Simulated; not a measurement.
Crystal: Te2W.

```
W Te
1.0
     0.00000    3.39142    3.39142
     3.39142    0.00000    3.39142
     3.39142    3.39142    0.00000
W Te
1 2
Cartesian
  0.0000 0.0000 0.0000
  1.6957 1.6957 1.6957
  5.0871 5.0871 5.0871
```

Measurements of this composition are mostly on another form, of space group No. 31.

Base run:

```yaml
Program: an electronic-structure code
Functional: PBE
Potentials_or_basis: JTH PAW
Cutoff: "1290 eV (not typed: the program's choice for these potentials)"
k_mesh: 7 × 7 × 7
Occupations: fermi-dirac, width 0.05 eV
Spin: no spin polarisation
```

Its results: band gap on the k mesh none (metal or under the smearing width); pressure -4.1 GPa.

Q: The run is repeated on the same cell with these changes: potentials or basis from JTH PAW to PseudoDojo stringent (PBE files); cutoff from 1290 eV (not typed: the program's choice for these potentials) to 1450 eV; valence electrons from 26 to 62. What comes out?

A: Band gap on the k mesh none (metal or under the smearing width); pressure -4.8 GPa.

Timing: of two timed runs behind this (PBE single point; inputs of 3 atoms), the shorter needed 10 s of wall time and the longer 25 s, on 2 threads of Arm Neoverse N1. The hosts were shared, so the times are rough. The program was a development build.
